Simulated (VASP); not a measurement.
# Rb2S in VASP: one cell, several levels of theory

Rb2S in the antifluorite structure, under -4.3 % biaxial strain in x and y, z held is computed at one geometry. Runs: PBE, r2SCAN.

The runs shown are made with VASP 6.6.1. PAW datasets, plane waves. Spin-unpolarised throughout; all numbers are computed.

### 1 Starting point

The cell comes from an earlier relaxation with r2SCAN in another program, then strained, with the atoms relaxed again.

It is tetragonal, I4/mmm (No. 139); conventional cell a = 5.257 Å, c = 7.769 Å, 35.78 Å³ an atom. Near S stand 8 Rb at 3.27 Å; near Rb stand 4 S at 3.27 Å and 4 Rb at 3.72 Å.

The structure in full:

```cif
data_structure
_symmetry_space_group_name_H-M 'P 1'
_symmetry_Int_Tables_number 1
_cell_length_a 5.3764
_cell_length_b 5.3764
_cell_length_c 5.2567
_cell_angle_alpha 60.734
_cell_angle_beta 60.734
_cell_angle_gamma 58.533
_cell_volume 107.34
loop_
_atom_site_label
_atom_site_type_symbol
_atom_site_fract_x
_atom_site_fract_y
_atom_site_fract_z
_atom_site_occupancy
S1 S 0.00000 0.00000 0.00000 1
Rb1 Rb 0.25000 0.25000 0.25000 1
Rb2 Rb 0.75000 0.75000 0.75000 1
```

### 2 PBE

Input file INCAR:

```
ENCUT = 520.000000
SIGMA = 0.020000
EDIFF = 1.00e-07
GGA = PE
PREC = Accurate
IBRION = -1
ISIF = 2
ISMEAR = -1
NBANDS = 19
NELM = 120
NSW = 0
LASPH = .TRUE.
LCHARG = .FALSE.
LWAVE = .FALSE.
LREAL = .FALSE.
```

Input file KPOINTS:

```
KPOINTS created by Atomic Simulation Environment
0
Gamma
6 6 6
0 0 0
```

Input file KPOINTS_OPT:

```
special points
6
Reciprocal
0.0000000000 0.0000000000 0.0000000000 1
0.5000000000 0.0000000000 0.5000000000 1
0.6250000000 0.2500000000 0.6250000000 1
0.3750000000 0.3750000000 0.7500000000 1
0.5000000000 0.5000000000 0.5000000000 1
0.5000000000 0.2500000000 0.7500000000 1
```

Input file POSCAR:

```
S  Rb
 1.0000000000000000
     0.0000000000000000    3.7170579633999998    3.8844790087000001
     3.7170579633999998    0.0000000000000000    3.8844790087000001
     3.7170579633999998    3.7170579633999998    0.0000000000000000
 S   Rb
   1   2
Cartesian
  0.0000000000000000  0.0000000000000000  0.0000000000000000
  1.8585289817000004  1.8585289817000004  1.9422395043500000
  5.5755869451000004  5.5755869451000004  5.8267185130500012
```

Potentials: the recommended PBE PAW datasets, 24 valence electrons in the neutral cell.

The run is started by

```bash
$ mpirun -np 1 vasp_std
```

### 3 r2SCAN at this geometry

Input file INCAR:

```
ENCUT = 520.000000
SIGMA = 0.010000
EDIFF = 1.00e-07
ALGO = Normal
METAGGA = R2SCAN
PREC = Accurate
IBRION = -1
ISIF = 2
ISMEAR = 0
NBANDS = 19
NELM = 120
NSW = 0
LASPH = .TRUE.
LCHARG = .FALSE.
LWAVE = .FALSE.
LREAL = .FALSE.
```

KPOINTS is that of step 2.

KPOINTS_OPT is that of step 2.

POSCAR is that of step 2.

Q: Predict the outcome of this session. Wanted: for each run, gap; pressure.

**Answer**, as computed:

```
 level  gap (eV)  pressure (GPa)
   PBE      2.19            2.29
r2SCAN      2.53            1.91
```

The gap runs from 2.19 eV (PBE) to 2.53 eV (r2SCAN).

Wall time of the runs with 3 atoms in the input: PBE single point, 35 s; r2SCAN single point, 2 min. They ran on one MPI rank of Intel Xeon 6975P-C. Each time covers all that its run computed. The hosts were shared with other jobs, which can slow a run.
